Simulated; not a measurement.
input.yaml

```yaml
crystal:
  lattice:
    - [2.866558, 2.867474, 5.724126]
    - [-2.869978, -2.869485, 5.726864]
    - [8.602765, -5.736276, 2.861179]
  atoms:
    - { symbol: P, position: [0.5811552326, 0.8817925856, 0.5989120411] }
    - { symbol: P, position: [0.4599465017, 0.3865006293, 0.8138742347] }
    - { symbol: P, position: [0.9791507917, 0.8628392192, 0.8132429358] }
    - { symbol: P, position: [0.3598235339, 0.8624228132, 0.0031694272] }
    - { symbol: P, position: [0.7910107618, 0.861788829, 0.1856639679] }
    - { symbol: P, position: [0.6738411475, 0.3891123984, 0.3857849116] }
    - { symbol: P, position: [0.1823967215, 0.861307514, 0.4031491076] }
    - { symbol: P, position: [0.0902627949, 0.3886654259, 0.6029753578] }
    - { symbol: P, position: [0.8731666427, 0.3688313188, 0.9993024623] }
    - { symbol: P, position: [0.266083611, 0.3896922474, 0.2032611818] }
    - { symbol: Ga, position: [0.0980378674, 0.4994269239, 0.8079699085] }
    - { symbol: Ga, position: [0.0003534994, 0.9972840968, 0.0001132292] }
    - { symbol: Ga, position: [0.3021880435, 0.5020503265, 0.3988485118] }
    - { symbol: Ga, position: [0.4950417685, 0.4999447402, 0.0067894984] }
    - { symbol: Ga, position: [0.9042050187, 0.4997490201, 0.1910610564] }
    - { symbol: In, position: [0.1972957902, 0.0022184491, 0.6071081596] }
    - { symbol: In, position: [0.5969835442, 0.0007871645, 0.8083090306] }
    - { symbol: In, position: [0.4002501587, 0.0014450013, 0.1990205188] }
    - { symbol: In, position: [0.8062441401, 0.0019500743, 0.3898201641] }
    - { symbol: In, position: [0.702242203, 0.5004822484, 0.6002866525] }
basis:
  ecutwfc: 420
kpoints:
  mp_grid: { grid: [5, 5, 4] }
hamiltonian:
  xc: pbe
scf:
  occupations: { method: gaussian, width: 0.02 }
  n_extra_bands: 10
output:
  forces: true
  stress: true
  eigenvalues: true
  populations: true
  dos:
    method: { smearing: { sigma: 0.1, scheme: gaussian } }
    projected: true
    de: 0.02
  write_density: true
  write_potential: true
  elf: true
  volumetric_format: npy
```

Launched with
```bash
dft run input.yaml --threads 4 --pin off --max-ram 9216MiB --backend cpu --events-out ev --progress --plain --runs-dir out
```

These are results of an electronic-structure code, DFT PBE, scalar-relativistic, plane waves, PAW, not measurements.

Part of what the program printed, abridged:

```
scf.n_extra_bands = 10 over 90 filled bands (N_el = 180.0): the run solves 100 bands
Pseudopotentials: kind: paw
Pseudopotential: P, paw, valence charge 5, recommended cutoff 420 eV (normal)
Pseudopotential: Ga, paw, valence charge 13, recommended cutoff 420 eV (normal)
Pseudopotential: In, paw, valence charge 13, recommended cutoff 420 eV (normal)
Functional definition: PBE
Crystal: 20 atoms, lattice volume = 470.991 Å³
Basis set: ecut = 420 eV, 9229 PW (Γ), exchange–correlation on 96×96×144 points (8 copies of the dense FFT grid, shifted against one another)
Bands: 100, of which v1, the nominal top of the filled ones, is band 90 counted from 1 (89 counted from 0)
Symmetry: 1 space group operations
Space group: P1 (ITA 1), of the structure as read, at distance tolerance 7.8e-5 Å
k-points: 51 of 100 (time reversal used)
Initial density: superposition of atomic densities (neutral atoms: chi_scale 0, normalization atom), corrected by the library's trained network
Initial wavefunctions: pseudopotential atomic-orbital guess
Functional: x = pbe(κ = 0.804, μ = 0.21951497), c = pbe(β = 0.06672455)
SCF iter   1: F=—  HF=-54467.341864 eV  |F-HF|=—  |Δ(HF+E_count)|=         —  Δρ=1.54e-3  dr2=2.46e-2  ethr=1.77e-3  ⟨swp⟩=8.6  Hψ=23697  notcnv=0
SCF iter   2: F=—  HF=-54467.324607 eV  |F-HF|=—  |Δ(HF+E_count)|=   1.73e-2  Δρ=8.76e-4  dr2=6.17e-3  ethr=1.37e-5  ⟨swp⟩=3.0  Hψ=12146  notcnv=0  defer=174
SCF iter   3: F=—  HF=-54467.324508 eV  |F-HF|=—  |Δ(HF+E_count)|=   9.89e-5  Δρ=4.69e-4  dr2=1.06e-3  ethr=3.43e-6  ⟨swp⟩=2.0  Hψ=9807  notcnv=0  defer=174
SCF iter   4: F=—  HF=-54467.324192 eV  |F-HF|=—  |Δ(HF+E_count)|=   3.16e-4  Δρ=1.78e-4  dr2=2.23e-4  ethr=5.89e-7  ⟨swp⟩=2.0  Hψ=9497  notcnv=0  defer=174
SCF iter   5: F=—  HF=-54467.324394 eV  |F-HF|=—  |Δ(HF+E_count)|=   2.02e-4  Δρ=6.13e-5  dr2=3.14e-5  ethr=1.24e-7  ⟨swp⟩=2.0  Hψ=9516  notcnv=0  defer=174
SCF iter   6: F=—  HF=-54467.324619 eV  |F-HF|=—  |Δ(HF+E_count)|=   2.25e-4  Δρ=1.84e-5  dr2=2.20e-6  ethr=1.74e-8  ⟨swp⟩=3.0  Hψ=11554  notcnv=0  defer=174
SCF iter   7: F=—  HF=-54467.324622 eV  |F-HF|=—  |Δ(HF+E_count)|=   2.97e-6  Δρ=5.66e-6  dr2=3.21e-7  ethr=1.22e-9  ⟨swp⟩=2.0  Hψ=9517  notcnv=0  defer=174
SCF iter   8: F=-54467.324622 eV  HF=-54467.324622 eV  |F-HF|=2.33e-8  |Δ(HF+E_count)|=   2.07e-7  Δρ=2.24e-6  dr2=2.13e-8  ethr=5.56e-11  ⟨swp⟩=17.6  Hψ=43512  notcnv=0
SCF 1 converged in 8 iterations: F = -54467.324622 eV  dr2 = 2.13e-8
SCF converged after 8 iterations
Free energy (F): -54467.324622 eV
Harris-Foulkes:  -54467.324622 eV  (|F-HF|=2.33e-8)
Internal energy: -54467.324622 eV  (E = F + TS)
E sigma→0 (E₀):  -54467.324622 eV
Fermi energy:    6.983980 eV
--- Per-component energies (eV) ---
  E_band       = -618.652634
  E_kinetic    = 2487.520377
  E_local      = -18340.440027  (includes V_loc(G=0)·N_el)
  E_nonlocal   = 4301.538720
  E_hartree    = 7990.229692
  E_xc         = -2030.871203
  E_vxc        = -1386.507355  (∫ρ·V_xc dr)
  E_paw        = -36420.123999  (= ΣΔE_a)
  E_vpaw       = -3661.221396  (= ΣTr[D̂ρ^β])
  E_aug_tail   = -0.000398  (compensation charges beyond the density's cutoff)
  E_ewald      = -12455.177783
  E_smearing   =  0.000000  (= −TS)
--- Forces (eV/Å), atoms counted from 1 ---
  atom   1  P     -0.00336942    -0.00237518     0.00776658
  atom   2  P     -0.00314824    -0.00414993    -0.00599523
  atom   3  P     -0.00004041    -0.00566970    -0.00467149
  atom   4  P     -0.00282681    -0.00428666     0.00077067
  atom   5  P     -0.00415441     0.00304688    -0.00178639
  atom   6  P     -0.00480277     0.00122840    -0.00272325
  atom   7  P     -0.00589913     0.00115162     0.00597787
  atom   8  P     -0.00104703    -0.00027193    -0.00354469
  atom   9  P     -0.00435317    -0.00467118    -0.01110049
  atom  10  P     -0.00350091     0.00054456    -0.00921263
  atom  11  Ga     0.00073572     0.00407445     0.00408022
  atom  12  Ga     0.00187175    -0.00057063     0.00811803
  atom  13  Ga     0.00512431     0.00120241     0.00078994
  atom  14  Ga     0.00490185     0.00353508     0.00883286
  atom  15  Ga     0.00551850    -0.00010702     0.01037488
  atom  16  In     0.00057740     0.00186245    -0.00354298
  atom  17  In     0.00257576     0.00289633     0.00102199
  atom  18  In     0.00350186    -0.00021770     0.00140079
  atom  19  In     0.00431634    -0.00010436    -0.00170717
  atom  20  In     0.00402329     0.00288671    -0.00485776
--- Stress (GPa, compression-positive) ---
        0.038635      -0.040288      -0.000449
       -0.040288       0.036627      -0.015168
       -0.000449      -0.015168       0.071346
  P = ⅓ Tr σ = 0.0489 GPa (0.489 kbar)
--- Band table (eV; the first three rows and the last of 51) ---
  k-point 0: bands = ["-7.9908", "-7.9892", "-7.9815", "-7.9751", "-7.9744", "-7.9589", "-7.9526", "-7.9460", "-7.9257", "-7.9239", "-7.9148", "-7.9095", "-7.8844", "-7.8814", "-7.8789", "-7.8757", "-7.8705", "-7.8687", "-7.8668", "-7.8659", "-7.8619", "-7.8600", "-7.8488", "-7.7907", "-7.7892", "-7.6918", "-7.5943", "-7.5849", "-7.5712", "-7.5507", "-7.5402", "-7.5286", "-7.5135", "-7.4821", "-7.4764", "-7.4636", "-7.4588", "-7.4527", "-7.4464", "-7.4455", "-7.4289", "-7.4235", "-7.3786", "-7.3778", "-7.3670", "-7.3655", "-7.3533", "-7.3519", "-7.3432", "-7.3412", "-5.1539", "-4.0552", "-3.9682", "-3.3900", "-3.2525", "-3.0408", "-2.7119", "-2.6643", "-2.6380", "-2.5455", "0.2042", "0.4232" ...
  k-point 1: bands = ["-7.9923", "-7.9887", "-7.9816", "-7.9751", "-7.9732", "-7.9589", "-7.9538", "-7.9439", "-7.9265", "-7.9234", "-7.9157", "-7.9094", "-7.8846", "-7.8814", "-7.8787", "-7.8757", "-7.8705", "-7.8688", "-7.8669", "-7.8658", "-7.8620", "-7.8600", "-7.8488", "-7.7907", "-7.7892", "-7.6921", "-7.5931", "-7.5846", "-7.5708", "-7.5525", "-7.5401", "-7.5277", "-7.5136", "-7.4828", "-7.4765", "-7.4630", "-7.4585", "-7.4526", "-7.4480", "-7.4464", "-7.4277", "-7.4234", "-7.3784", "-7.3767", "-7.3659", "-7.3653", "-7.3572", "-7.3523", "-7.3427", "-7.3400", "-5.0820", "-4.4646", "-3.5117", "-3.3587", "-3.3162", "-2.8998", "-2.8768", "-2.7486", "-2.6081", "-2.5410", "0.2337", "0.4015" ...
  k-point 2: bands = ["-7.9935", "-7.9885", "-7.9816", "-7.9748", "-7.9725", "-7.9586", "-7.9548", "-7.9419", "-7.9277", "-7.9226", "-7.9167", "-7.9093", "-7.8847", "-7.8814", "-7.8786", "-7.8756", "-7.8704", "-7.8690", "-7.8669", "-7.8655", "-7.8623", "-7.8599", "-7.8488", "-7.7908", "-7.7892", "-7.6925", "-7.5921", "-7.5841", "-7.5701", "-7.5540", "-7.5401", "-7.5271", "-7.5137", "-7.4832", "-7.4769", "-7.4622", "-7.4575", "-7.4530", "-7.4500", "-7.4471", "-7.4266", "-7.4234", "-7.3787", "-7.3743", "-7.3661", "-7.3635", "-7.3613", "-7.3527", "-7.3437", "-7.3382", "-4.9382", "-4.7393", "-3.3960", "-3.2534", "-3.0674", "-3.0550", "-3.0178", "-2.6882", "-2.6374", "-2.6048", "0.2725", "0.3943" ...
  k-point 50: bands = ["-7.9927", "-7.9883", "-7.9814", "-7.9759", "-7.9729", "-7.9551", "-7.9522", "-7.9395", "-7.9351", "-7.9183", "-7.9141", "-7.9084", "-7.8849", "-7.8820", "-7.8786", "-7.8764", "-7.8728", "-7.8708", "-7.8693", "-7.8634", "-7.8613", "-7.8591", "-7.8491", "-7.7912", "-7.7895", "-7.6790", "-7.6049", "-7.5846", "-7.5743", "-7.5622", "-7.5379", "-7.5228", "-7.5166", "-7.4784", "-7.4710", "-7.4596", "-7.4576", "-7.4534", "-7.4481", "-7.4422", "-7.4345", "-7.4269", "-7.3868", "-7.3782", "-7.3703", "-7.3637", "-7.3618", "-7.3480", "-7.3410", "-7.3367", "-4.3646", "-4.2355", "-4.0360", "-3.5566", "-3.4505", "-3.3651", "-3.2612", "-2.8198", "-2.7247", "-2.6326", "0.4521", "0.5960 ...
--- Löwdin populations: 20 sites ---
  site symbol q [e]
     0      P      5.2621
     1      P      5.1327
     2      P      5.1321
     3      P      5.1371
     4      P      5.1329
     5      P      5.1330
     6      P      5.1955
     7      P      5.1374
     8      P      5.0251
     9      P      5.0778
    10     Ga     12.9282
    11     Ga     12.9431
    12     Ga     12.9302
    13     Ga     12.9278
    14     Ga     12.9300
    15     In     12.7048
    16     In     12.7076
    17     In     12.7063
    18     In     12.7030
    19     In     12.6925
  spilling = 0.002559 (of n_electrons = 180.000000)
```

Self-consistency was reached.

The run took 2.8 min on 4 threads of Arm Neoverse V1, on a shared host, peak memory 2.2 GiB.